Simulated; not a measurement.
## MgSe (Fm-3m)

Level of theory: DFT PBE, scalar-relativistic, plane waves, PAW.

Cutoff 420 eV; k points 8×8×8 on the computed 2-atom cell (Γ-centred); Gaussian smearing, width 0.02 eV; no spin polarisation.

The structure is relaxed at this level of theory with its symmetry kept, and needn't be the ground state of this composition.

```cif
data_structure
_symmetry_space_group_name_H-M 'Fm-3m'
_symmetry_Int_Tables_number 225
_cell_length_a 5.5083
_cell_length_b 5.5083
_cell_length_c 5.5083
_cell_angle_alpha 90.000
_cell_angle_beta 90.000
_cell_angle_gamma 90.000
_cell_volume 167.13
loop_
_atom_site_label
_atom_site_type_symbol
_atom_site_symmetry_multiplicity
_atom_site_Wyckoff_symbol
_atom_site_fract_x
_atom_site_fract_y
_atom_site_fract_z
_atom_site_occupancy
Mg1 Mg 4 a 0.00000 0.00000 0.00000 1
Se1 Se 4 b 0.50000 0.00000 0.00000 1
```

| Item | Value |
| --- | --- |
| Space group | Fm-3m (No. 225) |
| Volume per atom | 20.89 Å³ |
| Formation energy from the elements' standard states (uncorrected) | -1.241 eV/atom |
| Kohn–Sham band gap | 1.77 eV, indirect from Γ to X |
| Orbital (Löwdin) character of the top 1 eV of the valence band | Se 4p 97 % |
| Orbital (Löwdin) character of the lowest 1 eV of the conduction band | Mg 3s 77 %, Se 4p 9 %, unprojected 10 % |
| Electron masses at the edge by direction of the standard setting (m_e; one valley, along these axes only; no spin-orbit coupling) | x: 0.48; y: 0.24; z: 0.24 |
| Hole masses at the edge by direction of the standard setting (m_e; one valley, along these axes only; no spin-orbit coupling) | x: 0.82, 0.82, 0.16; y: 0.82, 0.82, 0.16; z: 0.82, 0.82, 0.16 |
| Bader charge by site (e) | Mg (1 in the cell) 1.64, Se (1 in the cell) -1.64 |

The cell was reached from a generator's guess, though it ends in a space group that the Crystallography Open Database lists for this formula. Kohn–Sham gaps at this level usually fall short of measured ones. Löwdin shares on free-atom orbitals overweight diffuse shells in the empty bands.

Wall time of the runs with 2 atoms in the input, where recorded: PBE cell relaxation, 5.5 s; PBE single point, 12 s. They ran on one thread of Arm Neoverse V1. Launch command: `dft run input.yaml --threads 1 --pin off --max-ram 2560MiB --backend cpu --events-out ev --progress --plain --runs-dir out`. This isn't a like-for-like benchmark. The hosts were shared, and the program was a development build.
